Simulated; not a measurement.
Relaxed sheet of TaSeS (a trial structure of the 1H type), cell area A = 9.864 Å²:

```xyz
3
Lattice="3.3748 0.0000 0.0000 -1.6874 2.9227 0.0000 0.0000 0.0000 32.0000" Properties=species:S:1:pos:R:3 pbc="T T F"
Ta    0.0000    0.0000   16.0718
S     0.0000    1.9485   17.5846
Se    0.0000    1.9485   14.3436
```

The calculation used DFT PBE+D3(BJ), scalar-relativistic, plane waves, PAW. Settings: cutoff 420 eV, Γ-centred mesh 15×15×1 on the computed 3-atom cell, Gaussian smearing of 0.10 eV; no spin polarisation. No periodic images along c.

Under strain along x with y held, atoms relaxed, stress positive in compression; ΔE is the free energy at this smearing, of which the stress is the derivative:

```
strain (%)  σxx (N/m)  σyy (N/m)  ΔE (meV/cell) thickness (Å)
        -2      2.385      0.763          14.44          3.263
        +2     -2.085     -0.735          13.04          3.220
```

Q: Which in-plane elastic constants follow from the stresses?

A: Central differences over Δε = 0.04 give C11 = 111.7 N/m from the stress along the strain and C12 = 37.4 N/m from the stress across it. The sheet is hexagonal, so C22 = C11: Poisson's ratio is C12/C11 = 0.34, Young's modulus (C11² − C12²)/C11 = 99 N/m and the shear modulus (C11 − C12)/2 = 37.1 N/m.

Q: Do the energies agree?

A: The second difference [ΔE(−ε) + ΔE(+ε)]/(A·ε²) = (14.44 + 13.04) meV/(9.864 Å² × 0.0004) × 16.02 N/m per eV/Å² = 111.6 N/m should equal C11 = 111.7 N/m; they differ by 0.2 %, so the two routes agree. The stress in compression and in tension differ in size because of the third-order constants.

Q: The unstrained thickness between the outer atoms is 3.241 Å. How does it respond?

A: d ln t/dε = (3.220 − 3.263)/(3.241 × 0.04) = -0.33: the sheet thins as it is stretched, as its bonds turn towards the plane.

Spin polarisation was left out, and a magnetic state may lie lower.

Wall-clock times with 3 atoms in the input, where recorded: PBE+D3(BJ) cell relaxation, 77 s; PBE+D3(BJ) relaxation (3 runs), 2.5 to 3.3 min each. They ran on one thread (processor not recorded). Each time covers all that its run computed. The program was a development build.
